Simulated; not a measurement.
# C: what a guessed cell relaxes into

The task: take a trial cell of C to zero force and stress.

Program: an electronic-structure code. Level of theory: DFT PBE, scalar-relativistic, plane waves, PAW. These are calculated values, not measurements.

### 1 Starting point

Symmetry: Im-3m, No. 229, cubic system. The conventional cell has a = 3.040 Å, b = 3.040 Å, c = 3.040 Å, α = 90.00°, β = 90.00°, γ = 90.00°. C (site symmetry 4/mmm) has 4 C at 1.52 Å as nearest neighbours.

As a file:

```
CELL_PARAMETERS angstrom
-1.52000 1.52000 1.52000
1.52000 -1.52000 1.52000
1.52000 1.52000 -1.52000
ATOMIC_POSITIONS crystal
C 0.50000 0.00000 0.50000
C 0.50000 0.50000 0.00000
C 0.00000 0.50000 0.50000
```

A structure generator made this guess: 4-connected net of one element (Im-3m, No. 229). Its size is a rough estimate.

### 2 A first look at the guess

input.yaml reads:

```yaml
crystal:
  lattice:
    - [-1.52, 1.52, 1.52]
    - [1.52, -1.52, 1.52]
    - [1.52, 1.52, -1.52]
  atoms:
    - { symbol: C, position: [0.5, 0.0, 0.5] }
    - { symbol: C, position: [0.5, 0.5, 0.0] }
    - { symbol: C, position: [0.0, 0.5, 0.5] }
basis:
  ecutwfc: 420
kpoints:
  mp_grid: { grid: [8, 8, 8] }
hamiltonian:
  xc: pbe
scf:
  occupations: { method: gaussian, width: 0.1 }
  lower_state_search: "off"
output:
  forces: true
  stress: true
  eigenvalues: true
```

The run is started by

```bash
dft run input.yaml --threads 1 --pin off --max-ram 2048MiB --backend cpu --events-out ev --progress --plain --runs-dir out
```

Standard output, cut to the lines that bear on the results:

```text
[...]
SCF converged after 6 iterations
Free energy (F): -741.803265 eV
[...]
E sigma→0 (E₀):  -741.800351 eV
Entropy (-TS):   -0.005827 eV (-1.942 meV/atom)
Fermi energy:    18.013953 eV
[...]
--- Forces (eV/Å), atoms counted from 1 ---
  atom   1  C      0.00000000     0.00000000     0.00000000
  atom   2  C      0.00000000     0.00000000     0.00000000
  atom   3  C      0.00000000    -0.00000000     0.00000000
[...]
--- Stress (GPa, compression-positive) ---
      129.239954       0.000000       0.000000
        0.000000     129.239954       0.000000
        0.000000       0.000000     129.239954
  P = ⅓ Tr σ = 129.2400 GPa (1292.400 kbar)
--- Band table (eV; the first three rows and the last of 29) ---
  k-point 0: bands = ["-7.3450", "10.0760", "10.0760", "10.0760", "18.5328", "18.5328", "18.5328", "21.3178", "21.3178", "29.3581"]
[...]
```

Run time: 0.31 s. Hardware: 1 thread of Intel Xeon 6975P-C (Granite Rapids), shared host; peak memory 0.31 GiB.

Read-out: pressure 129.2 GPa, largest force 0.00 eV/Å, gap on this mesh none (metal). A guess like this is first relaxed loosely on the coarse mesh.

### 3 Coarse relaxation

input.yaml: that of step 2 with these lines changed.

```diff
@@ -22 +22,6 @@
   eigenvalues: true
+relax:
+  adjacent_minimum: "off"
+  f_tol: 0.04
+  max_steps: 70
+  cell: { stress_tol: 0.4 }
```

The run is started by

```bash
dft run input.yaml --threads 1 --pin off --max-ram 2048MiB --backend cpu --events-out ev --progress --plain --runs-dir out
```

Standard output:

```text
Warning: RAYON_NUM_THREADS=1 ignored (pool sized by the plan → 1); use --threads N
Engine: dft, x86_64-unknown-linux-gnu
Pseudopotentials: kind: paw
Pseudopotential: C, paw, valence charge 4, recommended cutoff 420 eV (normal), C.paw
Functional definition: PBE
  parameter kappa = 0.804
  parameter beta = 0.06672455060314922
  exchange = pbe_x(kappa = kappa, mu = beta*pi^2/3)
  correlation = pbe_c(beta = beta)
Crystal: 3 atoms, lattice volume = 14.047 Å³
Basis set: ecut = 420 eV, 249 PW (Γ), exchange–correlation on 36×36×36 points (8 copies of the dense FFT grid, shifted against one another)
Bands: 10, of which v1, the nominal top of the filled ones, is band 6 counted from 1 (5 counted from 0)
Symmetry: 48 space group operations
Space group: Im-3m (ITA 229), of the structure as read, at distance tolerance 2.4e-5 Å
k-points: 29 of 512
Non-local potential: C, projectors of the file, l = 0: 2, l = 1: 2, l = 2: 1
PAW form: soft (Blöchl's): semilocal exchange-correlation on the pseudo side does not see the compensation charge
PAW one-centre angular grid: C, 110 points (default); XC on 64 Gauss nodes
Initial density: superposition of atomic densities (neutral atoms: chi_scale 0, normalization atom), corrected by the library's trained network
Initial wavefunctions: pseudopotential atomic-orbital guess
Functional: x = pbe(κ = 0.804, μ = 0.2195149727645171), c = pbe(β = 0.06672455060314922)
SCF iter   1: F=—  HF=-741.811438 eV  |F-HF|=—  |Δ(HF+E_count)|=         —  Δρ=1.62e-2  dr2=2.38e-2  ethr=1.77e-3  ⟨swp⟩=5.0  Hψ=1711  notcnv=0
preconditioner: auto → none  [metal: Δε(μ)=0.124 eV  Ē_g=16.554 eV  σ=0.100 eV  W_gap=0.49  n_scr=0 (ndim 8)  ℏωp=34.3 eV  f_vac=0.000  D(μ)=1.19/eV (n_scr^D=12)]
SCF iter   2: F=—  HF=-741.804102 eV  |F-HF|=—  |Δ(HF+E_count)|=   7.34e-3  Δρ=6.44e-3  dr2=3.21e-3  ethr=1.98e-4  ⟨swp⟩=1.0  Hψ=523  notcnv=0
SCF iter   3: F=—  HF=-741.803242 eV  |F-HF|=—  |Δ(HF+E_count)|=   8.60e-4  Δρ=7.66e-4  dr2=2.25e-5  ethr=2.67e-5  ⟨swp⟩=2.4  Hψ=448  notcnv=0
SCF iter   4: F=—  HF=-741.803265 eV  |F-HF|=—  |Δ(HF+E_count)|=   2.29e-5  Δρ=6.53e-5  dr2=4.15e-7  ethr=1.88e-7  ⟨swp⟩=2.1  Hψ=448  notcnv=0
iter 5 did not close the SCF: its close was put off for the readings that it lacked (scf_convergence_deferred on its scf_iter line)
SCF iter   5: F=-741.803265 eV  HF=-741.803265 eV  |F-HF|=1.08e-10  |Δ(HF+E_count)|=   1.83e-7  Δρ=2.80e-6  dr2=5.54e-10  ethr=3.46e-9  ⟨swp⟩=2.7  Hψ=456  notcnv=0
SCF iter   6: F=-741.803265 eV  HF=-741.803265 eV  |F-HF|=5.68e-13  |Δ(HF+E_count)|=  1.07e-10  Δρ=1.44e-7  dr2=8.48e-13  ethr=4.62e-12  ⟨swp⟩=2.0  Hψ=1000  notcnv=0
SCF 1 converged in 6 iterations: F = -741.803265 eV  dr2 = 8.48e-13
relax step   1: F+E_penalty+E_count = -741.80326492 eV  Δ(F+E_penalty+E_count) = +0.000e0 eV  max|allowed force component| = 5.815e-30 eV/Å  Δτ_max = 0.0000 Å  P = +129.240 GPa  Ω = 14.047 Å³  (6 SCF iters, dr2 threshold 1.00e-7 eV, accepted)
Crystal: 3 atoms, lattice volume = 15.703 Å³
Basis set: ecut = 420 eV, 321 PW (Γ), exchange–correlation on 36×36×36 points (8 copies of the dense FFT grid, shifted against one another)
Initial density: handed on by an earlier stage of this run
Initial wavefunctions: those handed on with the density
iter 1 solved again at ethr=6.60e-4 eV; its pass at ethr=3.10e-3 eV (dr2=7.92e-2 eV) is discarded
SCF iter   1: F=—  HF=-742.755741 eV  |F-HF|=—  |Δ(HF+E_count)|=         —  Δρ=2.43e-2  dr2=7.81e-2  ethr=6.60e-4  ⟨swp⟩=1.0  Hψ=2352  notcnv=0
preconditioner: auto → none  [metal: Δε(μ)=0.099 eV  Ē_g=15.133 eV  σ=0.100 eV  W_gap=0.50  n_scr=0 (ndim 8)  ℏωp=32.5 eV  f_vac=0.000  D(μ)=1.32/eV (n_scr^D=12)]
SCF iter   2: F=—  HF=-742.731413 eV  |F-HF|=—  |Δ(HF+E_count)|=   2.43e-2  Δρ=9.02e-3  dr2=1.05e-2  ethr=6.51e-4  ⟨swp⟩=2.8  Hψ=534  notcnv=0
SCF iter   3: F=—  HF=-742.728781 eV  |F-HF|=—  |Δ(HF+E_count)|=   2.63e-3  Δρ=8.68e-4  dr2=3.63e-5  ethr=8.75e-5  ⟨swp⟩=2.8  Hψ=467  notcnv=0
SCF iter   4: F=—  HF=-742.728831 eV  |F-HF|=—  |Δ(HF+E_count)|=   5.04e-5  Δρ=2.94e-5  dr2=6.16e-8  ethr=3.03e-7  ⟨swp⟩=2.2  Hψ=448  notcnv=0
iter 5 did not close the SCF: its close was put off for the readings that it lacked (scf_convergence_deferred on its scf_iter line)
SCF iter   5: F=-742.728831 eV  HF=-742.728831 eV  |F-HF|=7.97e-10  |Δ(HF+E_count)|=   5.81e-8  Δρ=3.30e-6  dr2=4.35e-10  ethr=5.13e-10  ⟨swp⟩=2.8  Hψ=462  notcnv=0
SCF iter   6: F=-742.728831 eV  HF=-742.728831 eV  |F-HF|=6.82e-13  |Δ(HF+E_count)|=  8.39e-10  Δρ=1.37e-7  dr2=1.93e-12  ethr=3.63e-12  ⟨swp⟩=1.4  Hψ=984  notcnv=0
SCF 2 converged in 6 iterations: F = -742.728831 eV  dr2 = 1.93e-12
relax step   2: F+E_penalty+E_count = -742.72883121 eV  Δ(F+E_penalty+E_count) = -9.256e-1 eV  max|allowed force component| = 1.353e-30 eV/Å  Δτ_max = 0.0000 Å  P = +57.772 GPa  Ω = 15.703 Å³  energy of the carried Pulay correction = -9.376e-3 eV  (6 SCF iters, dr2 threshold 3.00e-7 eV, accepted)
Crystal: 3 atoms, lattice volume = 17.353 Å³
iter 1 solved again at ethr=4.16e-4 eV; its pass at ethr=3.10e-3 eV (dr2=4.99e-2 eV) is discarded
SCF iter   1: F=—  HF=-743.084607 eV  |F-HF|=—  |Δ(HF+E_count)|=         —  Δρ=1.81e-2  dr2=4.92e-2  ethr=4.16e-4  ⟨swp⟩=1.0  Hψ=2367  notcnv=0
preconditioner: auto → none  [metal: Δε(μ)=0.062 eV  Ē_g=13.931 eV  σ=0.100 eV  W_gap=0.34  n_scr=0 (ndim 8)  ℏωp=30.9 eV  f_vac=0.000  D(μ)=1.56/eV (n_scr^D=18)]
SCF iter   2: F=—  HF=-743.069845 eV  |F-HF|=—  |Δ(HF+E_count)|=   1.48e-2  Δρ=6.86e-3  dr2=6.82e-3  ethr=4.10e-4  ⟨swp⟩=2.7  Hψ=502  notcnv=0
SCF iter   3: F=—  HF=-743.068288 eV  |F-HF|=—  |Δ(HF+E_count)|=   1.56e-3  Δρ=6.88e-4  dr2=2.57e-5  ethr=5.68e-5  ⟨swp⟩=2.9  Hψ=478  notcnv=0
SCF iter   4: F=—  HF=-743.068286 eV  |F-HF|=—  |Δ(HF+E_count)|=   1.72e-6  Δρ=4.32e-5  dr2=1.04e-7  ethr=2.14e-7  ⟨swp⟩=2.3  Hψ=459  notcnv=0
iter 5 did not close the SCF: its close was put off for the readings that it lacked (scf_convergence_deferred on its scf_iter line)
SCF iter   5: F=-743.068287 eV  HF=-743.068287 eV  |F-HF|=6.46e-10  |Δ(HF+E_count)|=   9.96e-8  Δρ=1.85e-6  dr2=1.35e-10  ethr=8.69e-10  ⟨swp⟩=2.2  Hψ=441  notcnv=0
SCF iter   6: F=-743.068287 eV  HF=-743.068287 eV  |F-HF|=4.55e-13  |Δ(HF+E_count)|=  6.13e-10  Δρ=7.11e-8  dr2=4.31e-13  ethr=1.12e-12  ⟨swp⟩=1.2  Hψ=985  notcnv=0
SCF 3 converged in 6 iterations: F = -743.068287 eV  dr2 = 4.31e-13
relax step   3: F+E_penalty+E_count = -743.06828659 eV  Δ(F+E_penalty+E_count) = -3.395e-1 eV  max|allowed force component| = 1.520e-30 eV/Å  Δτ_max = 0.0000 Å  P = +12.968 GPa  Ω = 17.353 Å³  energy of the carried Pulay correction = -1.774e-2 eV  (6 SCF iters, dr2 threshold 3.00e-7 eV, accepted)
[... 12 lines left out ...]
relax step   4: F+E_penalty+E_count = -743.09058886 eV  Δ(F+E_penalty+E_count) = -2.230e-2 eV  max|allowed force component| = 1.470e-30 eV/Å  Δτ_max = 0.0000 Å  P = +1.946 GPa  Ω = 17.897 Å³  energy of the carried Pulay correction = -2.031e-2 eV  (6 SCF iters, dr2 threshold 3.00e-7 eV, accepted)
[... 13 lines left out ...]
relax step   5: F+E_penalty+E_count = -743.09073789 eV  Δ(F+E_penalty+E_count) = -1.490e-4 eV  max|allowed force component| = 1.349e-30 eV/Å  Δτ_max = 0.0000 Å  P = +0.006 GPa  Ω = 18.001 Å³  energy of the carried Pulay correction = -2.079e-2 eV  (6 SCF iters, dr2 threshold 3.00e-7 eV, accepted)
[... 12 lines left out ...]
relax step   6: F+E_penalty+E_count = -743.16111981 eV  Δ(F+E_penalty+E_count) = -7.038e-2 eV  max|allowed force component| = 9.183e-31 eV/Å  Δτ_max = 0.0000 Å  P = +4.586 GPa  Ω = 18.001 Å³  stress off target by 4.59e0 GPa  SCF on the basis re-selected at this cell (its energy is not comparable with the rows above)  (6 SCF iters)
[... 13 lines left out ...]
relax step   7: F+E_penalty+E_count = -743.16346675 eV  Δ(F+E_penalty+E_count) = -2.347e-3 eV  max|allowed force component| = 1.531e-30 eV/Å  Δτ_max = 0.0000 Å  P = +0.473 GPa  Ω = 18.257 Å³  energy of the carried Pulay correction = -1.611e-3 eV  (6 SCF iters, dr2 threshold 3.00e-7 eV, accepted)
[... 15 lines left out ...]
relax step   8: F+E_penalty+E_count = -743.16331826 eV  Δ(F+E_penalty+E_count) = +1.485e-4 eV  max|allowed force component| = 1.561e-30 eV/Å  Δτ_max = 0.0000 Å  P = +0.045 GPa  Ω = 18.287 Å³  energy of the carried Pulay correction = -1.807e-3 eV  (7 SCF iters, dr2 threshold 3.00e-7 eV, accepted)
iter 1 solved again at ethr=2.44e-8 eV; its pass at ethr=3.10e-3 eV (dr2=2.93e-6 eV) is discarded
SCF iter   1: F=—  HF=-743.164855 eV  |F-HF|=—  |Δ(HF+E_count)|=         —  Δρ=1.07e-4  dr2=3.09e-7  ethr=2.44e-8  ⟨swp⟩=3.2  Hψ=2531  notcnv=0
SCF iter   2: F=—  HF=-743.164858 eV  |F-HF|=—  |Δ(HF+E_count)|=   3.55e-6  Δρ=5.35e-5  dr2=6.91e-8  ethr=2.57e-9  ⟨swp⟩=1.9  Hψ=418  notcnv=0
iter 3 did not close the SCF: its close was put off for the readings that it lacked (scf_convergence_deferred on its scf_iter line)
SCF iter   3: F=-743.164858 eV  HF=-743.164858 eV  |F-HF|=5.19e-10  |Δ(HF+E_count)|=   1.57e-7  Δρ=3.03e-6  dr2=3.22e-10  ethr=5.76e-10  ⟨swp⟩=2.3  Hψ=460  notcnv=0
iter 4 did not close the SCF: its close was put off for the readings that it lacked (scf_convergence_deferred on its scf_iter line)
SCF iter   4: F=-743.164858 eV  HF=-743.164858 eV  |F-HF|=2.27e-13  |Δ(HF+E_count)|=  5.45e-10  Δρ=6.23e-8  dr2=1.19e-13  ethr=2.69e-12  ⟨swp⟩=2.5  Hψ=465  notcnv=0
iter 5 did not close the SCF: its close was put off for the readings that it lacked (scf_convergence_deferred on its scf_iter line)
SCF iter   5: F=-743.164858 eV  HF=-743.164858 eV  |F-HF|=2.27e-13  |Δ(HF+E_count)|=  4.55e-13  Δρ=8.07e-9  dr2=2.88e-15  ethr=1.00e-12  ⟨swp⟩=1.0  Hψ=290  notcnv=0
iter 6 did not close the SCF: its close was put off for the readings that it lacked (scf_convergence_deferred on its scf_iter line)
SCF iter   6: F=-743.164858 eV  HF=-743.164858 eV  |F-HF|=1.14e-13  |Δ(HF+E_count)|=  4.55e-13  Δρ=6.14e-10  dr2=5.19e-17  ethr=1.00e-12  ⟨swp⟩=1.0  Hψ=290  notcnv=0
SCF iter   7: F=-743.164858 eV  HF=-743.164858 eV  |F-HF|=4.55e-13  |Δ(HF+E_count)|=  2.27e-13  Δρ=1.38e-10  dr2=7.65e-19  ethr=1.00e-12  ⟨swp⟩=1.0  Hψ=696  notcnv=0
SCF 9 converged in 7 iterations: F = -743.164858 eV  dr2 = 7.65e-19
relax step   9: F+E_penalty+E_count = -743.16485847 eV  Δ(F+E_penalty+E_count) = -1.540e-3 eV  max|allowed force component| = 1.341e-30 eV/Å  Δτ_max = 0.0000 Å  P = +0.063 GPa  Ω = 18.287 Å³  stress off target by 6.33e-2 GPa  SCF on the basis re-selected at this cell (its energy is not comparable with the rows above)  (7 SCF iters)
basis re-selected at this cell: Δ(F+E_penalty+E_count) = -1.540e-3 eV, ΔP = +0.019 GPa vs the last step (what re-selecting the basis moved, of the pressure what is left beyond the Pulay correction that the steps carried, after the strain that the cell walked since its last selection, with what the two solves' SCF thresholds leave and, on support functions, any second-order correction that the steps lacked; it is no measure of the basis error at this ecutwfc). This SCF's stress stands 6.33e-2 GPa from its target on what of the cell is left free (relax.cell.stress_tol is 4.00e-1 GPa) and its largest allowed force component is 1.34e-30 eV/Å (relax.f_tol is 4.00e-2 eV/Å): within both
SCF converged after 7 iterations
Free energy (F): -743.164858 eV
Harris-Foulkes:  -743.164858 eV  (|F-HF|=4.55e-13)
Internal energy: -743.157582 eV  (E = F + TS)
E sigma→0 (E₀):  -743.161220 eV
Entropy (-TS):   -0.007277 eV (-2.426 meV/atom)
Fermi energy:    13.044220 eV
--- Per-component energies (eV) ---
  E_band       = 51.681771
  E_kinetic    = 260.908762
  E_local      = -157.453759  (includes V_loc(G=0)·N_el)
  E_nonlocal   = 80.522249
  E_hartree    = 30.534720
  E_xc         = -142.315598
  E_vxc        = -176.515388  (∫ρ·V_xc dr)
  E_paw        = -295.186949  (= ΣΔE_a)
  E_vpaw       = -16.849547  (= ΣTr[D̂ρ^β])
  E_aug_tail   = 0.000014  (compensation charges beyond the density's cutoff)
  E_ewald      = -520.167020
  E_smearing   = -0.007277  (= −TS)
  E_closure    = 0.000000  (closes the sum)
  Σ components = -743.164858   (vs F -743.164858, Δ=0.00e0)
--- Forces (eV/Å), atoms counted from 1 ---
  atom   1  C      0.00000000     0.00000000     0.00000000
  atom   2  C      0.00000000    -0.00000000     0.00000000
  atom   3  C      0.00000000    -0.00000000    -0.00000000
  max |Σ_I F_I| component: 5.21e-30 eV/Å
--- Stress (GPa, compression-positive) ---
        0.063299       0.000000      -0.000000
        0.000000       0.063299      -0.000000
        0.000000       0.000000       0.063299
  P = ⅓ Tr σ = 0.0633 GPa (0.633 kbar)
--- Band table (eV; the first three rows and the last of 29) ---
  k-point 0: bands = ["-8.5604", "6.5305", "6.5305", "6.5305", "13.1132", "13.1132", "13.5436", "13.5436", "13.5436", "24.2178"]
  k-point 1: bands = ["-8.2266", "5.2662", "6.2603", "6.5095", "12.3734", "12.3819", "13.0637", "14.2036", "14.9197", "25.2601"]
  k-point 2: bands = ["-7.2351", "2.5519", "5.6698", "6.4032", "10.9316", "12.1225", "12.2957", "15.8449", "16.7736", "24.1201"]
  k-point 28: bands = ["0.6569", "0.6569", "1.8384", "1.8384", "1.8384", "10.2288", "16.8156", "16.8156", "16.8156", "28.8512"]
--- Relaxed structure (7 steps of the walk, 7 accepted, 2 SCFs on fresh bases) ---
  F+E_penalty+E_count = -743.16485847 eV   max|allowed force component| = 1.341e-30 eV/Å   (the final SCF, on the basis selected at the relaxed cell)
  cell:  # Å, volume = 18.2867 Å³
    - [-1.6596821745455608, 1.6596821745455608, 1.6596821745455608]
    - [1.6596821745455608, -1.6596821745455608, 1.6596821745455608]
    - [1.6596821745455608, 1.6596821745455608, -1.6596821745455608]
  atoms:
    - { symbol: C, position: [0.5, 2.480955716147108e-34, 0.5] }
    - { symbol: C, position: [0.5, 0.5, 3.282775990000854e-34] }
    - { symbol: C, position: [-1.053997853159419e-34, 0.5, 0.5] }
```

Wall time 2.9 s (1 thread of Intel Xeon 6975P-C (Granite Rapids), shared host); peak memory 0.32 GiB.

Relaxation path:

```
step  E - E(step 1) (eV/cell)  largest force component (eV/Å)  pressure (GPa)  volume (Å³)
   1                   0.0000                          0.0000          129.24        14.05
   2                  -0.9256                          0.0000           57.77        15.70
   3                  -1.2650                          0.0000           12.97        17.35
   4                  -1.2873                          0.0000            1.95        17.90
   5                  -1.2875                          0.0000            0.01        18.00
   6                  -1.3579                          0.0000            4.59        18.00
   7                  -1.3602                          0.0000            0.47        18.26
   8                  -1.3601                          0.0000            0.04        18.29
   9                  -1.3616                          0.0000            0.06        18.29
```

Step 1 is the start. Steps 6, 9 each repeat the geometry before them on a plane-wave basis chosen anew, so the energy can jump there without any move.

Lengths and angles in the start's conventional setting:

|  | before | after | change |
| --- | --- | --- | --- |
| a (Å) | 3.040 | 3.319 | +9.2 % |
| b (Å) | 3.040 | 3.319 | +9.2 % |
| c (Å) | 3.040 | 3.319 | +9.2 % |
| volume (Å³/atom) | 4.68 | 6.10 | +30.2 % |
| shortest distance (Å) | 1.520 | 1.660 | +9.2 % |
| space group (0.01 Å) | Im-3m | Im-3m | same |

Forces and stress were held to the start's 48 operations: a distortion of lower symmetry was not tested.

[end of part 1 of 2]
